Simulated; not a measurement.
**La2F3, before and after**

The cell of La2F3 is invented: random cell by space group and Wyckoff sites (P4/mmm, No. 123). Lengths were set from tabulated atomic sizes, so they are only a guess.

start:

Space group P4/mmm (No. 123). a = 3.626 Å, b = 3.626 Å, c = 7.232 Å, α = 90.00°, β = 90.00°, γ = 90.00°
```json
{"atom": "La", "site": "2g", "symmetry": "4mm", "x": "0.0000", "y": "0.0000", "z": "0.6948"}
{"atom": "F", "site": "2e", "symmetry": "mmm.", "x": "0.5000", "y": "0.0000", "z": "0.5000"}
{"atom": "F", "site": "1a", "symmetry": "4/mmm", "x": "0.0000", "y": "0.0000", "z": "0.0000"}
```

Computed with DFT PBE, scalar-relativistic, plane waves, PAW. Cutoff 420 eV, Gaussian smearing, Γ-centred meshes. Cell and atoms relax first on a coarse mesh and then on a finer one. In between, the cell is made exact in the group found at 0.06 Å. In metals the finer mesh still leaves noise of several meV/atom or more. The steps can't lower the symmetry of their start. No spin polarisation.

end:

Space group P4/mmm (No. 123). a = 3.736 Å, b = 3.736 Å, c = 8.171 Å, α = 90.00°, β = 90.00°, γ = 90.00°
| atom | site | symmetry | x | y | z |
| --- | --- | --- | --- | --- | --- |
| La | 2g | 4mm | 0.0000 | 0.0000 | 0.7194 |
| F | 2e | mmm. | 0.5000 | 0.0000 | 0.5000 |
| F | 1a | 4/mmm | 0.0000 | 0.0000 | 0.0000 |

The symmetry stays P4/mmm (No. 123). The volume per atom grows by 19.9 %, from 19.0 to 22.8 Å³. The shortest distance goes from 2.21 Å (La–F) to 2.29 Å (La–F). The energy falls by about 0.57 eV/atom (the start's value is from the coarse mesh).

| Property | Result |
| --- | --- |
| Volume per atom | 22.81 Å³ |
| Density | 4.88 g/cm³ |
| Energy over the elements | −2.84 eV/atom |
| Gap on the 10×10×6 mesh of the 5-atom cell | 0 eV (a metal) |

Formation energies are uncorrected and refer to the elements' standard structures at the same level (F₂ as a molecule).

The last run used Gaussian smearing of 0.10 eV. An odd number of electrons in the primitive cell allows no gap without spin; a larger cell or a magnetic state could open one. The cell is a metal run without spin; a magnetic state may lie lower. Symmetry constrained the relaxation, so the result can be a saddle point. In all, the 3 runs took 5.1 min on 1 thread of Intel(R) Xeon(R) Processor @ 2.50GHz (Skylake/Cascade Lake), with other jobs on the host. Another cell of La2F3 relaxed alike, in P-3m1, lies 69 meV/atom lower, so this cell isn't the stable form at this level.
